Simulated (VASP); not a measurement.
# BeTe: G0W0 in imaginary time on PBE

BeTe, F-43m (no. 216), 2 atoms in the cell. PBE, GW; PAW potentials Te_GW, Be_GW (PBE set).

GW scheme: G0W0 low-scaling; Iterations: 1; Orbital cutoff (eV): 300; Response cutoff (eV): 150; Empty bands, in units of the plane waves under the response cutoff: 0.8; Frequency points: 12.

## Input

INCAR.step1:
```
PREC = Accurate
ENCUT = 300
ISMEAR = 0
SIGMA = 0.05
LASPH = True
LREAL = False
GGA = PE
ALGO = Normal
EDIFF = 1E-8
NELM = 150
LWAVE = True
LCHARG = False
```

INCAR.step2, as INCAR.step1 but for:
```
- ALGO = Normal
- NELM = 150
+ ALGO = Exact
+ NELM = 1
+ ISTART = 1
+ NBANDS = 144
+ LOPTICS = True
```

INCAR.step3:
```
PREC = Accurate
ENCUT = 300
ISMEAR = 0
SIGMA = 0.05
LASPH = True
LREAL = False
GGA = PE
ALGO = G0W0R
NBANDS = 144
NBANDSGW = 8
ENCUTGW = 150
NOMEGA = 12
PRECFOCK = Fast
ISTART = 1
LWAVE = False
LCHARG = False
MAXMEM = 1800
LFOCKSTD = True
```

KPOINTS:
```
Automatic mesh
0
Gamma
  4 4 4
  0 0 0
```

POSCAR:
```
BeTe
1.0
    0.0000000000      2.7700000000      2.7700000000
    2.7700000000      0.0000000000      2.7700000000
    2.7700000000      2.7700000000      0.0000000000
Te Be
1 1
Direct
    0.7500000000      0.7500000000      0.7500000000
    0.0000000000      0.0000000000      0.0000000000
```

Commands (each step's output is kept before the next begins):
```
cat potpaw_PBE.64/Te_GW/POTCAR potpaw_PBE.64/Be_GW/POTCAR > POTCAR
cp INCAR.step1 INCAR
mpirun -np 4 vasp_std > vasp.out
cp INCAR.step2 INCAR
mpirun -np 4 vasp_std > vasp.out
cp INCAR.step3 INCAR
mpirun -np 4 vasp_std > vasp.out
```

## Result

- Quasiparticle gap on the mesh (eV): 2.60
- Gap of the starting point on the mesh (eV): 1.84
- Quasiparticle gap at the zone centre (eV): 4.55
- Starting gap at the zone centre (eV): 3.56
- Correction of the gap between the band edges on the mesh (eV): 0.77
- Shift of the valence top (eV): -0.71
- Shift of the conduction bottom (eV): 0.05
- Z of the valence top at the zone centre: 0.78

Levels near the gap:

| k point | band | start (eV) | quasiparticle (eV) |
|---|---|---|---|
| 0 0 0 | 1 | -7.22 | -7.73 |
| 0 0 0 | 2 | 5.42 | 4.70 |
| 0 0 0 | 3 | 5.42 | 4.70 |
| 0 0 0 | 4 | 5.42 | 4.70 |
| 0 0 0 | 5 | 8.98 | 9.25 |
| 0 0 0 | 6 | 8.98 | 9.25 |
| 0 0 0 | 7 | 8.98 | 9.25 |
| 0 0 0 | 8 | 9.60 | 10.05 |
| 0.5 0.5 0 | 1 | -5.20 | -5.71 |
| 0.5 0.5 0 | 2 | 0.02 | -0.93 |
| 0.5 0.5 0 | 3 | 2.57 | 1.75 |
| 0.5 0.5 0 | 4 | 2.57 | 1.75 |
| 0.5 0.5 0 | 5 | 7.25 | 7.31 |
| 0.5 0.5 0 | 6 | 8.00 | 8.05 |
| 0.5 0.5 0 | 7 | 15.47 | 15.88 |
| 0.5 0.5 0 | 8 | 15.47 | 15.88 |

Limits: spin-orbit coupling is left out, which can change the gap by several tenths of an eV or more with Te.

VASP 6.6.1 took 537 s on 4 cores (Intel Xeon Platinum 8259CL @ 2.50GHz (Skylake/Cascade Lake)), a shared host.
